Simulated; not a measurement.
**Competing defect configurations in zincblende InP, charge 0**

Calculated with an electronic-structure code (density functional theory, PAW, plane waves); no spin–orbit coupling unless a column names it. Supercell In31GaP31, charge 0, a = 11.756 Å, b = 11.756 Å, c = 11.756 Å, α = 90.00°, β = 90.00°, γ = 90.00°, the single k point (¼, ¼, ¼) without its symmetry partners. All starts hold the same atoms, so total energies compare directly. Each was relaxed with PBEsol in a fixed cell.

Starts (places in fractions of the cell):
- start 1: Ga started on an In site and a P vacancy, 6.41 Å apart on the ideal sites at (0.500, 0.500, 0.500; 0.125, 0.125, 0.625)
- start 2: Ga started on an In site and a P vacancy, 2.55 Å apart on the ideal sites at (0.500, 0.500, 0.500; 0.625, 0.625, 0.625)
- start 3: Ga started on an In site and a P vacancy, 7.64 Å apart on the ideal sites at (0.500, 0.500, 0.500; 0.125, 0.125, 0.125)
- start 4: Ga started on an In site and a P vacancy, 4.87 Å apart on the ideal sites at (0.500, 0.500, 0.500; 0.125, 0.625, 0.625)

Problem. Which start is likely to end lowest, and by about how much?

Solution. PBEsol: start 4, by 0.02 eV over the next.

| start | PBEsol energy above the lowest (eV) | moment (μB; PBEsol) | nearest atoms at the end (Å) |
| --- | --- | --- | --- |
| start 1 | 0.02 | 1.0 | P 2.40, P 2.40, P 2.40, P 2.41 |
| start 2 | 0.19 | 1.0 | P 2.40, P 2.40, P 2.40 |
| start 3 | 0.04 | 1.0 | P 2.39, P 2.41, P 2.41, P 2.41 |
| start 4 | 0.00 | 1.0 | P 2.40, P 2.40, P 2.40, P 2.40 |

The two lowest structures lie within 0.02 eV by PBEsol, inside the errors of such a cell. By PBEsol, against the pair started farthest apart (start 3), the nearest (start 2) lies 0.15 eV higher, and the lowest (start 4) binds by 0.04 eV; the far pair isn't yet free of its partner and images.

Nearest atoms count from the first placed atom, else from the first vacant site. Each end is a point of small forces, not tested as a minimum, and a lower structure may exist that no start reached.

Timing: 4 timed runs behind this (PBEsol relaxation; inputs of 63 atoms) needed 4.9 to 8.2 s of wall time each, on one NVIDIA GB200 GPU, with 8 threads of Arm Neoverse V2. Launch command: `dft run in.yaml --threads 8 --pin off --max-ram 118750MiB --runs-dir r --events-out ev --progress --plain --backend cuda --devices 0, --max-vram 170GiB`. The hosts were shared, and the program was a development build.
